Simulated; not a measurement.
Level of theory: DFT PBE, scalar-relativistic, plane waves, PAW. Settings: cutoff 420 eV, Γ-centred meshes spaced at most about 0.3 Å⁻¹, and about 0.25 Å⁻¹ or finer for metals (2π included), Gaussian smearing. No spin polarisation.

All energies are static (0 K, no zero-point motion).

Two forms of BiSb3O were relaxed alike.

A. Space group Pm-3m (No. 221), cubic, a = 4.921 Å. Sb is surrounded by 2 O at 2.46 Å, 4 Bi at 3.48 Å and 8 Sb at 3.48 Å; Bi has 12 Sb at 3.48 Å; O is surrounded by 6 Sb at 2.46 Å.

B. Space group P6/mmm (No. 191), hexagonal, a = 6.496 Å, c = 4.218 Å. Sb is surrounded by 4 Sb at 3.25 Å, 2 Bi at 3.25 Å, 4 O at 3.87 Å and 2 Sb at 4.22 Å; Bi is surrounded by 2 O at 2.11 Å and 6 Sb at 3.25 Å; O is surrounded by 2 Bi at 2.11 Å and 12 Sb at 3.87 Å.

Question: Which would you expect to be lower, and how large is the difference?

Answer: A is lower, by 277 meV/atom. A has the antiperovskite type, space group Pm-3m (No. 221), 23.8 Å³/atom and no gap on its mesh; B has space group P6/mmm (No. 191), 30.8 Å³/atom and no gap. Counting Bi or Sb atoms around O (for each partner element, those within 1.25 times its shortest distance or 1.15 times the sum of covalent radii, where it is the nearest in units of that sum or under 1.3; the shortest distance is added where it exceeds 1.18 times the sum of covalent radii), A has O 6 from 2.5 Å and B has O 2. The denser one is the lower, and pressure would at first widen the difference. Both come from invented guesses. The lowest form computed isn't among them: it has space group I-4m2 (No. 119), 28.4 Å³/atom and lies 112 meV/atom below the best shown.

These runs have no spin–orbit coupling, which can matter for Bi and Sb. Cells relaxed within their symmetry can be saddle points. Some types were kept out of the candidates beforehand, so the set may lack a known form.
